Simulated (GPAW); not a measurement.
Input of a GPAW 26.7.0 run:

File run.py:

```python
import numpy as np
from ase import Atoms
from ase.units import Ha
from gpaw import PW
from gpaw.dft import DFT
from gpaw.hubbard import aoom

atoms = Atoms(['Cr', 'N'],
              cell=[[2.60647773, 0.0, 0.0],
                    [0.0, 2.60647773, 0.0],
                    [0.0, 0.0, 2.60647773]],
              scaled_positions=[[0.0, 0.0, 0.0],
                                [0.5, 0.5, 0.5]],
              pbc=True)
atoms.set_initial_magnetic_moments([3.0, 0.0])

def hold(setup, l, U, n_smm):
    """Build the Hubbard potential of this atom from a typed occupation matrix."""
    free = setup.hubbard_u.calculate

    def calculate(setup, D_sii):
        energy, dH_sii = free(setup, D_sii)
        m = 2 * l + 1
        first = np.cumsum([0] + [2 * x + 1 for x in setup.l_j])
        blocks = [slice(first[j], first[j] + m) for j, x in enumerate(setup.l_j) if x == l]
        for s, n_mm in enumerate(n_smm):
            _, V_ii = aoom(D_sii[s], l, setup.l_j, setup.n_j, setup.N0_q)
            for i1 in blocks:
                for i2 in blocks:
                    V_ii[i1, i2] *= U / Ha / 2 * (np.eye(m) - 2 * np.array(n_mm))
            dH_sii[s] = V_ii
        return energy, dH_sii

    setup.hubbard_u.calculate = calculate
    return free

# occupation matrices [spin][m][m'] in real spherical harmonics, m = -l ... l
start = {
    0: [[[0.0327, -0.0013, -0.1622, -0.0431, -0.0592],
         [-0.0013, 0.8082, -0.1437, 0.0465, 0.3636],
         [-0.1622, -0.1437, 0.8655, 0.0276, 0.2621],
         [-0.0431, 0.0465, 0.0276, 0.9868, -0.0908],
         [-0.0592, 0.3636, 0.2621, -0.0908, 0.3067]],
        [[0.0, 0.0, 0.0, 0.0, 0.0],
         [0.0, 0.0, 0.0, 0.0, 0.0],
         [0.0, 0.0, 0.0, 0.0, 0.0],
         [0.0, 0.0, 0.0, 0.0, 0.0],
         [0.0, 0.0, 0.0, 0.0, 0.0]]],
}

dft = DFT(atoms,
          mode=PW(600),
          xc='LDA',
          kpts={'size': (7, 7, 7), 'gamma': True},
          occupations={'name': 'methfessel-paxton', 'order': 0, 'width': 0.05},
          setups={0: ':d,8.0'},
          nbands=16,
          convergence={'density': 0.0001, 'energy': 1e-05},
          maxiter=120,
          symmetry={'point_group': False},
          converge=False,
          txt='gpaw.txt')
free = {a: hold(dft.setups[a], l, 8, start[a]) for a, l in {0: 2}.items()}
dft.converge(steps=13)
for a, calculate in free.items():
    dft.setups[a].hubbard_u.calculate = calculate
dft.converge()
print(f'Energy: {dft.calculate_energy():.6f} eV')
print('Forces (eV/A):')
print(dft.calculate_forces().round(4))
print('Stress (eV/A^3):', dft.calculate_stress().round(6))
print('Moments:', dft.magmoms()[1][:, 2].round(3))
dft.write_converged()
dft.write_gpw_file('gs.gpw')
for a, l in {0: 2}.items():
    setup = dft.setups[a]
    for s, D_ii in enumerate(dft.density.D_asii[a]):
        n_mm = aoom(D_ii, l, setup.l_j, setup.n_j, setup.N0_q)[0]
        print(f'atom {a} spin {s} trace {n_mm.trace():.4f} eigenvalues', *np.linalg.eigvalsh(n_mm).round(3))
        np.savetxt(f'occupation-{a}-{s}.dat', n_mm, fmt='%8.4f')
```

Potentials or basis: the program's PAW data sets (release 1.2.1) made for this functional, pw.

Command:

```console
$ OMP_NUM_THREADS=1 python run.py
```

(1) Estimate the band gap on the k mesh.

(2) Predict the pressure.

(3) Predict the site moments.

(4) Predict the net moment.

## Answers

(1) none (metal or under the smearing width).

(2) -38.7 GPa.

(3) Cr +0.54; N +0.12 μB.

(4) 0.61 μB per cell.

Caveat: the cutoff is short for stress and forces, so pressures can be off by a GPa or more; the occupation matrix was held by a function in the script for the first cycles and then freed; the end state hangs on it; the pressure on the cell as given is tens of GPa; a cell with one magnetic atom can't hold antiferromagnetic order, which such compounds often take.

Time and hardware: the GPAW run behind this (2 atoms in its input) needed 2.6 min of wall time on one thread of Intel Xeon at 2.7 GHz. The host was shared, so the time is rough.
